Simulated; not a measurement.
A relaxed cell of SnGe3O8 is given with its symmetry left out. The cell was found from a structure generator's guess, not taken from experiment.

The calculation used DFT PBE, scalar-relativistic, plane waves, PAW. Cutoff 420 eV, Γ-centred mesh, Gaussian smearing, no spin polarisation.

```xyz
12
Lattice="-2.9928 3.2147 3.2649 2.9928 -3.2147 3.2649 2.9928 3.2147 -3.2649" Properties=species:S:1:pos:R:3 pbc="T T T"
Sn    2.9928    0.0000    0.0000
Ge    0.0000    0.0000    0.0000
Ge    1.5119    0.0000    3.2649
Ge    1.4809    3.2147    0.0000
O     0.0000    0.0000    4.4931
O     0.0000    3.2147    1.2077
O     1.5942    1.9379    3.2649
O    -1.5942    1.9379    3.2649
O     0.0000    0.0000    2.0366
O     2.9928    0.0000    2.0571
O     4.5870    1.2768    0.0000
O     1.3987    1.2768    0.0000
```

Energies over the elements count from the elements' standard structures at the same level (O₂ as a molecule), with no fitted energy shifts. The references include grey tin.

Problem. Find its symmetry and describe it.

Solution. Immm (No. 71), with Sn and Ge ordered on rutile sites. Conventional cell: a = 5.986 Å, b = 6.429 Å, c = 6.530 Å. Sn is surrounded by 6 O at 2.04–2.06 Å; Ge on a site of symmetry mmm has 4 O at 1.89 Å and 2 O at 2.04 Å; Ge on a site of symmetry 2mm has 6 O at 1.91–1.95 Å; around O on a site of symmetry mm2 lie 3 Ge at 1.95–2.04 Å; 2 more sites not described.

Problem. How far does it lie from the elements in energy?

Solution. −1.554 eV/atom. Whether it is stable depends on the other phases of the system, which aren't compared here.

Problem. Is it a metal?

Solution. No, the gap on the 6×6×6 mesh is 0.91 eV.

The last run used a 6×6×6 mesh for its 12-atom cell and Gaussian smearing of 0.02 eV. Kohn–Sham gaps at this level usually fall short of measured ones. A structure relaxed within its symmetry needn't be a true minimum.

Wall times with 12 atoms in the input, where recorded: PBE single point, 21 s; PBE cell relaxation (2 runs), 2.9 to 3.4 min each. They ran on one thread of Intel Xeon at 2.5 GHz (Skylake/Cascade Lake). Launch command: `dft run input.yaml --threads 1 --pin off --max-ram 2560MiB --backend cpu --events-out ev --progress --plain --runs-dir out`. This isn't a like-for-like benchmark. The hosts were shared, so the times are rough. The program was a development build.
